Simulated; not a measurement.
# EuAs (P4/mmm, relaxed from a CsCl start): a single-point run

The task is a single-point run on EuAs (P4/mmm, relaxed from a CsCl start). The structure is shown as the input types it.

Method: DFT PBE, scalar-relativistic, plane waves, PAW.

3 further runs of the same task are left out: 1 for a known fault of the program, 2 that didn't finish. Runs told in other sessions of the task aren't counted.

## (1) Starting point

The structure is tetragonal, space group P4/mmm (No. 123). The conventional cell has a = 3.702 Å, b = 3.702 Å, c = 3.661 Å, α = 90.00°, β = 90.00°, γ = 90.00°. Around Eu (site symmetry 4/mmm) lie 8 As at 3.19 Å and 6 Eu at 3.66 to 3.70 Å. As (site symmetry 4/mmm) is surrounded by 8 Eu at 3.19 Å.

Coordinates:

```cif
data_structure
_symmetry_space_group_name_H-M 'P 1'
_symmetry_Int_Tables_number 1
_cell_length_a 3.7021
_cell_length_b 3.7021
_cell_length_c 7.3220
_cell_angle_alpha 90.000
_cell_angle_beta 90.000
_cell_angle_gamma 90.000
_cell_volume 100.35
loop_
_atom_site_label
_atom_site_type_symbol
_atom_site_fract_x
_atom_site_fract_y
_atom_site_fract_z
_atom_site_occupancy
Eu1 Eu 0.00000 0.00000 0.00000 1
As1 As 0.50000 0.50000 0.25000 1
Eu2 Eu 0.00000 0.00000 0.50000 1
As2 As 0.50000 0.50000 0.75000 1
```

## (2) Running it

Input file input.yaml:

```yaml
crystal:
  lattice:
    - [3.7021210855, 0.0, 0.0]
    - [0.0, 3.7021210855, 0.0]
    - [0.0, 0.0, 7.321994591]
  atoms:
    - { symbol: Eu, position: [0.0, 0.0, 0.0], spin: 6.0 }
    - { symbol: As, position: [0.5, 0.5, 0.2500000468] }
    - { symbol: Eu, position: [0.0, 0.0, 0.5], spin: -6.0 }
    - { symbol: As, position: [0.5, 0.5, 0.7499999532] }
basis:
  ecutwfc: "120 eV"
  ecutrho_ratio: 4
kpoints:
  mp_grid: { grid: [10, 10, 5] }
hamiltonian:
  xc: pbe
scf:
  occupations: { method: gaussian, width: 0.05 }
  max_iter: 75
output:
  forces: true
  stress: true
magnetization:
  spin_polarized: true
```

Command:

```console
$ dft run input.yaml --threads 2 --pin off --max-ram 2662MiB --backend cpu --events-out ev --progress --plain --runs-dir out
```

What happens when this is run?

This run ends as converged, with warnings (cutoff below recommended, given moment on shells, seeded moment not kept). It gives a pressure of 50 GPa, which is large; a structure far from rest gives such values too, whatever the setting.

Look at the input: basis.ecutwfc is 120 eV. The basis cutoff is far too low: the plane waves can't represent the orbitals near the cores. The potentials' recommended cutoff is 420 eV.

Run again and compare: set basis.ecutwfc to 420.

Of two timed runs behind this (inputs of 4 atoms), the shorter took 33 s of wall time and the longer 94 s, on 2 threads of Arm Neoverse V2. The hosts were shared, and the program was a development build.
